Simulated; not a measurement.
**Notes on KLiAs2**

```xyz
4
Lattice="-0.0743 3.4050 3.3825 3.4649 -0.0694 3.3777 3.5931 3.5284 -0.1976" Properties=species:S:1:pos:R:3 pbc="T T T"
K     3.5190    3.3481    3.0384
As    1.6039    1.6556    1.8648
As    5.4211    5.1130    4.8101
Li    6.8512    6.6378    6.3433
```

Level: r2SCAN, no spin polarisation; 500 eV; 5×5×4 (shifted by 0.5, 0, 0 steps) mesh; fermi-dirac occupations (width 0.1 eV); the program, fixed geometry.

(1) Describe some of the short contacts.

(2) What is the formation energy?

(3) Give the Bader charges.

(4) Which atom feels the largest force, and which way?

(5) Metal or insulator?

Origin: a known structure type with other elements, at an estimated volume, so it need not be a known compound. Caveats: many states at the Fermi level without spin polarisation, so a magnetic state may lie lower; the k mesh is coarse if the cell is a metal.

Answers

(1) As–Li at 2.59 Å: least valence density 0.11 e/Å³ and ELF 0.03 there. K–As at 2.81 Å: least valence density 0.18 e/Å³ and ELF 0.09 there. As–As at 3.15 Å: least valence density 0.20 e/Å³ and ELF 0.45 there. Both are smooth PAW fields, read partly inside the augmentation spheres.

(2) 0.10 eV an atom against the elements' usual phases (free molecules for gases, crystals otherwise, with no correction for O₂ or N₂), so at this geometry it isn't bound against them. Relaxing would lower it.

(3) Bader charges in e: K +0.66, Li +0.88, As -0.79 to -0.75. In the mean Li gives up most and As takes most.

(4) The largest is on K1: 1.45 eV/Å, components (0.17, -0.16, 1.43). It makes 115° with the line to a nearest neighbour, As2 at 2.81 Å.

(5) It is a metal, with about 2.6 states/eV a cell as the mean within 0.25 eV of the Fermi level, mostly As p (90 %).

Run time: the run behind this (4 atoms in its input) took 66 s of wall time on one thread (processor not recorded). The program was a development build.
